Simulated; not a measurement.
Computed with an electronic-structure code, DFT PBE, scalar-relativistic, plane waves, PAW. All cells share a 420 eV cutoff and Γ-centred k meshes spaced about 0.3 Å⁻¹ or finer (0.25 for metals, 2π included). No spin polarisation.

These relaxed cells of Cd2SO all derive from the zinc-blende structure, more or less distorted, and differ in how S and O are arranged on its sites.

Cell 1.

```
CELL_PARAMETERS angstrom
-2.76587 2.76587 5.46843
2.76587 -2.76587 5.46843
2.76587 2.76587 -5.46843
ATOMIC_POSITIONS crystal
Cd 0.57532 0.62500 0.45032
Cd 0.87500 0.42468 0.04968
Cd 0.37500 0.82532 0.95032
Cd 0.17468 0.12500 0.54968
S 0.75000 0.25000 0.50000
S 0.00000 0.00000 0.00000
O 0.50000 0.50000 0.00000
O 0.25000 0.75000 0.50000
```

Cell 2.

```
CELL_PARAMETERS angstrom
1.94510 1.12300 6.45260
-1.94510 1.12300 6.45260
0.00000 -2.24601 6.45260
ATOMIC_POSITIONS crystal
Cd 0.88683 0.88683 0.88683
Cd 0.36539 0.36539 0.36539
S 0.49696 0.49696 0.49696
O 0.00082 0.00082 0.00082
```

Cell 3.

```
CELL_PARAMETERS angstrom
3.93028 0.00000 0.00000
0.00000 3.93028 0.00000
0.00000 0.00000 5.43609
ATOMIC_POSITIONS crystal
Cd 0.50000 0.00000 0.70754
Cd 0.00000 0.50000 0.29246
S 0.00000 0.00000 0.00000
O 0.50000 0.50000 0.50000
```

Question: Which ordering is lowest in energy, and how far above it lie the others?

Answer: Cell 1 (I-42d) is lowest; cell 3 (P-4m2) lies 30 meV/atom higher and cell 2 (R3m) lies 60 meV/atom higher. Cell 1, 20.9 Å³/atom, gap 0.25 eV on its mesh: Cd is surrounded by 2 O at 2.24 Å and 2 S at 2.56 Å; S has 4 Cd at 2.56 Å; O has 4 Cd at 2.24 Å. Cell 3, 21.0 Å³/atom, no gap on its mesh: Cd is surrounded by 2 O at 2.27 Å and 2 S at 2.53 Å; around S lie 4 Cd at 2.53 Å; O has 4 Cd at 2.27 Å. Cell 2, 21.1 Å³/atom, no gap on its mesh: around Cd on its first site lie 1 O at 2.21 Å and 3 S at 2.50 Å; around Cd on its second site lie 3 O at 2.33 Å and 1 S at 2.55 Å; S has 4 Cd at 2.50–2.55 Å; O is surrounded by 4 Cd at 2.21–2.33 Å. Another cell of the search lies lower still, by 14 meV/atom.

Kohn–Sham gaps at this level usually fall short of measured ones. The zero gap of R3m, P-4m2 may come from the functional, which often closes small gaps. Trial moments fell under 0.15 μB along the way in R3m and P-4m2; another start might hold them. Small gaps are read on the mesh alone, and bands can cross between its points. With atoms moved at random, cell 1 and cell 3 came back. Cell 2 had no clear such test and can be a saddle point. Other orderings may lie lower. Some types were kept out of the candidates beforehand, so the set may lack a known form.

Wall time of the runs, where recorded: PBE single point (4 runs, 4 atoms), 6.1 to 12 s each; PBE cell relaxation (4 runs, 4 to 16 atoms), 46 s to 5 min each. They ran on one thread of AMD EPYC 9R45 (Zen 5). Launch command: `dft run input.yaml --threads 1 --pin off --max-ram 2560MiB --backend cpu --events-out ev --progress --plain --runs-dir out`. The times give a sense of scale, and aren't a controlled comparison. The hosts were shared, and the program was a development build.
